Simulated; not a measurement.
ZrP, relaxed from a wurtzite start to space group P6_3/mmc (read at 0.02 Å)

Method: PBEsol, scalar-relativistic; no spin polarisation; PAW, 420 eV, 8×8×6 k-mesh, Gaussian smearing of 0.05 eV; PAW files: the program's generated set soft_2.

```
CELL_PARAMETERS angstrom
4.43405 0.00000 0.00000
-2.21702 3.84000 0.00000
0.00000 0.00000 5.13073
ATOMIC_POSITIONS crystal
Zr 0.66667 0.33333 0.06260
Zr 0.33333 0.66667 0.56260
P 0.66667 0.33333 0.56260
P 0.33333 0.66667 0.06260
```

The start was a prototype's sites filled with these elements. The Crystallography Open Database lists the compound in space group Fm-3m (rock salt), so this is a trial structure.

Cell and atoms are those of this level's equilibrium.

Path: Γ–M–K–Γ–A–L–H–A | L–M | H–K, with Γ = (0.000, 0.000, 0.000), M = (0.500, 0.000, 0.000), K = (0.333, 0.333, 0.000), A = (0.000, 0.000, 0.500), L = (0.500, 0.000, 0.500), H = (0.333, 0.333, 0.500) in reciprocal vectors of the calculation's cell.

Task: Is it a metal or an insulator, and if it has a gap, where are the band edges on this path?

Result: A metal: bands cross the Fermi level.

Bands as a text map, energy in eV from the Fermi level (dashes), each leg drawn with the same width:
```
  3.71 |   **          *** *  ***     * *              *                 * 
  3.43 |**** **  ******** * **   *     *             **        * *        *
  3.14 | ***  ***********  ** *   *      *          *       **** **   *****
  2.86 |*   ********     *   *        *** **********  **  ************     
  2.57 |   **       *******        *     *******   ***    *     *   * *****
  2.29 |  ** *       *    **    *** **          ***     ** *     * *       
  2.00 |*** * ****  *  **** ****   *             **         *     ****     
  1.71 |     *    ***  **           **         **  **   **   *      * **   
  1.43 |      **** *******        *   ***    **      ***      *****     ***
  1.14 |     *******            ** *    *****         *   *********  *     
  0.86 |   **  *    ****  *    *                            *    **     ***
  0.57 |   **             **      *      *           *       ****     **   
  0.29 |  *  *           * *  *  *        ***             ****             
  0.00 |**------------------**---------------**-----*-------***------**----
 -0.29 |*     ***            *  *              *** *          ***** *  *   
 -0.57 |         *      *      *                  *            *   **   *  
 -0.86 |**        **   *    ***                                 *    **    
 -1.14 | ***        ***    **                                          ****
 -1.43 |  * *****  ***** **    *                                 **       *
 -1.71 |       ****     *  *                                     **        
 -2.00 |   *  *    *** *  *                                                
 -2.29 |    **        *  *      *                               *        **
 -2.57 |    **          *                                     **        *  
 -2.86 |   *  *    *****  *      *                           *****     ****
 -3.14 |  *   ******** *** *              ***********     *************    
 -3.43 |******     **** *******   *     *********    **   ******    **    *
 -3.71 |****           *** *******    ***        *******        *  ******* 
 -4.00 |  **        ****  **    ******                  **     *        ***
        Γ      M      K      Γ      A      L      H      AL       MH      K
```

A formal count (Zr⁴⁺, P³⁻) leaves 1 electron a formula unit beyond the anions' closed shells. It goes into the bands above the anion p states, which fits the metal found.

The PBEsol single point behind this (4 atoms in its input) needed 22 s of wall time on 4 threads (processor not recorded). Command: `dft run input.yaml --threads 4 --pin off --max-ram 4096MiB --backend cpu --events-out ev --progress --plain --runs-dir out`. The program was a development build.
